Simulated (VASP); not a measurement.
# NaCl: relaxation with set parts of the cell free, by functional and free to move

NaCl, P1 (no. 1), 2 atoms in the cell.

| Functional | Free to move | Volume (Å³/atom) | Pressure in a fresh run at the final cell (GPa) | Pressure printed at the end of the relaxation (GPa) | Ionic steps, all stages | Electronic steps, all stages |
|---|---|---|---|---|---|---|
| RPBE | atoms | 21.826 | 1.35 | 1.35 | 7 | 61 |
| RPBE | atoms, shape and volume | 24.059 | 0.62 | 0.04 | 67 | 450 |
| RPBE | atoms and shape at fixed volume | 21.826 | 1.36 | 1.36 | 8 | 69 |
| RPBE | atoms and volume | 23.087 | -0.03 | -0.03 | 15 | 97 |
| RPBE | atoms and the z components of the lattice | 22.262 | 0.83 | 0.83 | 11 | 81 |
| PBE | atoms | 21.826 | -0.37 | -0.37 | 7 | 56 |
| PBE | atoms, shape and volume | 21.477 | 0.04 | 0.04 | 11 | 81 |
| PBE | atoms and shape at fixed volume | 21.826 | 1.44 | 0.96 | 49 | 329 |
| PBE | shape alone | 21.826 | 1.54 | 1.06 | 47 | 284 |
| PBE | shape and volume | 21.432 | 1.49 | -0.02 | 35 | 230 |
| PBE | volume alone | 21.548 | -0.01 | -0.01 | 7 | 56 |
| PBE | atoms and volume | 21.472 | 0.04 | 0.04 | 13 | 85 |
| PBE | atoms and the z components of the lattice | 21.739 | -0.27 | -0.27 | 8 | 62 |
| PBE | atoms and the x and y components of the lattice | 21.565 | -0.07 | -0.07 | 13 | 90 |
| PBE | atoms and the y and z components of the lattice | 23.172 | 0.50 | 0.50 | 90 | 530 |

Limits: rows 1, 3, 4, 5, 6, 7, 11, 12, 13, 14, 15: this is another structure than the stable one of the compound; the start was distorted on purpose (random strain, atoms moved at random), so the space group given is the start's and not the crystal's; rows 2, 8, 9, 10, 15: atoms end with another number of neighbours than at the start, so this run may have left the structure it began in.

## Input of the first row

INCAR.step1:
```
SYSTEM = NaCl
  PREC = Accurate
  ENCUT = 350
  EDIFF = 1E-6
  ISMEAR = 0
  SIGMA = 0.05
  LREAL = .FALSE.
  LASPH = .TRUE.
  NELM = 100
  ALGO = Normal
  LWAVE = .FALSE.
  LCHARG = .FALSE.
  GGA = RP
  IBRION = 2
  NSW = 60
  ISIF = 2
  EDIFFG = -0.01
  POTIM = 0.5
  ISYM = 0
  KPAR = 4
```

INCAR.step3, as INCAR.step1 but for:
```
- IBRION = 2
- NSW = 60
- EDIFFG = -0.01
- POTIM = 0.5
+ NSW = 0
```

KPOINTS:
```
k-points
0
Gamma
  5 5 5
```

POSCAR.step1:
```
NaCl
1.0
    3.5142930000     -0.0084320000     -0.0036160000
   -0.0084320000      3.5338970000      0.0179920000
   -0.0036160000      0.0179920000      3.5149580000
Cl Na
1 1
Direct
    0.5108720000      0.4994480000      0.4992350000
   -0.0108720000      0.0005520000      0.0007650000
```

POSCAR.step3:
```
NaCl
1.0
    3.5142930000     -0.0084320000     -0.0036160000
   -0.0084320000      3.5338970000      0.0179920000
   -0.0036160000      0.0179920000      3.5149580000
Cl Na
1 1
Direct
    0.5016199713      0.4993994386      0.4996836915
    0.9983800287      0.0006005614      0.0003163085
```

Commands (each step's output is kept before the next begins):
```
cat potpaw_PBE.64/Cl/POTCAR potpaw_PBE.64/Na_pv/POTCAR > POTCAR
cp INCAR.step1 INCAR
cp POSCAR.step1 POSCAR
mpirun -np 4 vasp_std > vasp.out
cp CONTCAR POSCAR
mpirun -np 4 vasp_std > vasp.out
cp CONTCAR POSCAR
cp INCAR.step3 INCAR
cp POSCAR.step3 POSCAR
mpirun -np 4 vasp_std > vasp.out
```

Changes of the last row against the first:
```
(step 1)
- GGA = RP
- NSW = 60
- ISIF = 2
+ NSW = 80
+ ISIF = 3
+ LATTICE_CONSTRAINTS = .FALSE. .TRUE. .TRUE.
(step 2)
- GGA = RP
- NSW = 60
- ISIF = 2
+ NSW = 80
+ ISIF = 3
+ LATTICE_CONSTRAINTS = .FALSE. .TRUE. .TRUE.
(step 3)
- GGA = RP
```

VASP 6.6.1 took 15 s on 4 cores (Intel Xeon Platinum 8488C (Sapphire Rapids)), a shared host.
